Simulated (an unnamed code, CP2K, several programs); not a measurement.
Energy against volume for MgHgO₂ as one 4-atom ordering (R3m) on the zincblende lattice, at fixed shape and fractional coordinates, computed by several methods (PBE and r2SCAN, where shown, with plane waves in the unnamed code); the cell shown is that of r2SCAN. With free coordinates or axes held, a curve is too stiff, and on another method's shape its minimum isn't the method's own volume. It is trigonal, R3m (No. 160); conventional cell a = 3.364 Å, c = 17.572 Å, 14.35 Å³ an atom. Mg is surrounded by 4 O at 1.93–2.02 Å; Hg is surrounded by 4 O at 2.21–2.26 Å; O is surrounded by 3 Mg at 2.02 Å and 1 Hg at 2.21 Å; O is surrounded by 1 Mg at 1.93 Å and 3 Hg at 2.26 Å. All values are calculated for a non-magnetic cell, which may be hypothetical. Energies count from each curve's lowest point; fits are third-order Birch-Murnaghan.

```cif
data_structure
_symmetry_space_group_name_H-M 'R3m:H'
_symmetry_Int_Tables_number 160
_cell_length_a 3.3638
_cell_length_b 3.3638
_cell_length_c 17.5717
_cell_angle_alpha 90.000
_cell_angle_beta 90.000
_cell_angle_gamma 120.000
_cell_volume 172.19
loop_
_atom_site_label
_atom_site_type_symbol
_atom_site_symmetry_multiplicity
_atom_site_Wyckoff_symbol
_atom_site_fract_x
_atom_site_fract_y
_atom_site_fract_z
_atom_site_occupancy
Mg1 Mg 3 a 0.66667 0.33333 0.33247 1
Hg1 Hg 3 a 0.33333 0.66667 0.17476 1
O1 O 3 a 0.33333 0.66667 0.30041 1
O2 O 3 a 0.00000 0.00000 0.10904 1
```

**Question.** r2SCAN, on the shape of its own relaxed cell, gives
```
V (Å³/atom)  E (meV/atom)
     13.488         20.51
     13.919          4.85
     14.349          0.00
     14.780          4.30
     15.210         16.35
```
What equilibrium volume and bulk modulus follow?

**Answer.** V₀ = 14.35 Å³ an atom and B₀ = 113 GPa.

**Question.** PBE, on the shape of its own relaxed cell, gives
```tsv
V (Å³/atom)	E (meV/atom)
14.022	18.48
14.469	4.36
14.917	0.00
15.364	3.90
15.812	14.77
```
What equilibrium volume and bulk modulus follow?

**Answer.** V₀ = 14.92 Å³ an atom and B₀ = 98 GPa.

PBE/DZVP (CP2K), on the shape of the cell shown:

| V (Å³/atom) | E (meV/atom) |
| --- | --- |
| 12.627 | 165.95 |
| 13.488 | 60.49 |
| 14.349 | 2.56 |
| 15.210 | 0.00 |
| 16.071 | 12.52 |

The points scatter about a smooth fit, so no fit is quoted.

PBE/SZV (CP2K), on the shape of the cell shown:
```tsv
V (Å³/atom)	E (meV/atom)
12.627	252.39
13.488	114.57
14.349	30.56
15.210	5.78
16.071	0.00
```
The lowest point is an end point, so the minimum isn't bracketed.

light PBE (260 eV, its own mesh), on the shape of the cell shown:
```tsv
V (Å³/atom)	E (meV/atom)
13.201	68.38
13.775	13.05
14.349	0.00
14.923	2.26
15.497	4.25
16.071	9.48
```
The points scatter about a smooth fit, as a low cutoff and a light mesh can make them, so no fit is quoted.

Wall time of the runs with 4 atoms in the input, where recorded: PBE single point in the unnamed code (11 runs), 0.84 to 4.5 s each; r2SCAN single point in the unnamed code (5 runs), 11 to 14 s each. They ran on 2 threads of Arm Neoverse V1. Each time covers all that its run computed. The hosts were shared, so the times are rough. The unnamed code was a development build.
